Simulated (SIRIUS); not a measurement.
Wanted: the native input for a SIRIUS 7.10.0 run.

| Item | Value |
| --- | --- |
| Task | single point |
| Functional | PBE |
| Potentials or basis | PseudoDojo 0.4.1 PBE standard (scalar relativistic) |
| Cutoff | 1152 eV |
| Density cutoff | 4606 eV |
| k mesh | 9 × 9 × 9 |
| Occupations | fermi-dirac, width 0.05 eV |
| Spin | no spin polarisation |
| Libxc names | ["XC_GGA_X_PBE", "XC_GGA_C_PBE"] |
| Energy tol | 1e-08 Ha |
| Density tol | 1e-06 |
| Mixer | anderson |
| Mixing beta | 0.7 |
| Max scf | 100 |
| Radial cutoff for the potentials' integrals | 6.5 bohr |

The system is YN.

```
Y N
1.0
     3.35489    0.00000    0.00000
    -1.67744    2.90542    0.00000
     0.00000    0.00000    3.05272
Y N
1 1
Direct
  0.67574 0.34709 0.00966
  0.34432 0.69308 0.49398
```

The cell was built by a generator and needn't be a form met in nature.

The cell isn't the ideal one: atoms moved at random, drawn with an rms of 0.05 Å.

The input as run:

sirius.json

```json
{
  "control": {
    "processing_unit": "cpu",
    "verbosity": 2,
    "num_bands_to_print": 15,
    "print_forces": true,
    "print_stress": true
  },
  "parameters": {
    "electronic_structure_method": "pseudopotential",
    "xc_functionals": ["XC_GGA_X_PBE", "XC_GGA_C_PBE"],
    "gk_cutoff": 9.2,
    "pw_cutoff": 18.4,
    "ngridk": [9, 9, 9],
    "shiftk": [0, 0, 0],
    "smearing": "fermi_dirac",
    "smearing_width": 0.0018374661,
    "num_bands": 15,
    "num_mag_dims": 0,
    "num_dft_iter": 100,
    "energy_tol": 1e-08,
    "density_tol": 1e-06
  },
  "iterative_solver": {
    "type": "davidson",
    "min_tolerance": 1e-09,
    "tolerance_scale": [0.1, 0.25]
  },
  "mixer": {
    "type": "anderson",
    "beta": 0.7,
    "max_history": 8
  },
  "settings": {
    "tol_ne": 1e-10,
    "pseudo_grid_cutoff": 6.5
  },
  "unit_cell": {
    "lattice_vectors": [
      [6.339823278246, 0.0, 0.0],
      [-3.169902190492, 5.49044807701, 0.0],
      [0.0, 0.0, 5.768804735168]
    ],
    "atom_coordinate_units": "lattice",
    "atom_types": ["Y", "N"],
    "atom_files": {
      "N": "N.json",
      "Y": "Y.json"
    },
    "atoms": {
      "Y": [
        [0.675736, 0.347087, 0.009659]
      ],
      "N": [
        [0.344323, 0.693078, 0.493982]
      ]
    }
  }
}
```

Potentials or basis: PseudoDojo 0.4.1 PBE standard (scalar relativistic).

The run is started by

```sh
$ upf_to_json N.upf
$ upf_to_json Y.upf
$ OMP_NUM_THREADS=1 sirius.scf --input=sirius.json --output=out.json --task=0
```

It gave:

```yaml
Pressure: 0.1 GPa
Largest_force: 0.143 eV/Å
Band_gap_on_the_k_mesh: 0.53 eV
```

Caveat: an odd mesh through Γ misses points on the zone boundary, where band edges often lie.

Wall time 3.9 min on 1 thread of Arm Neoverse V2, with other jobs on the host, peak memory 1.5 GiB.
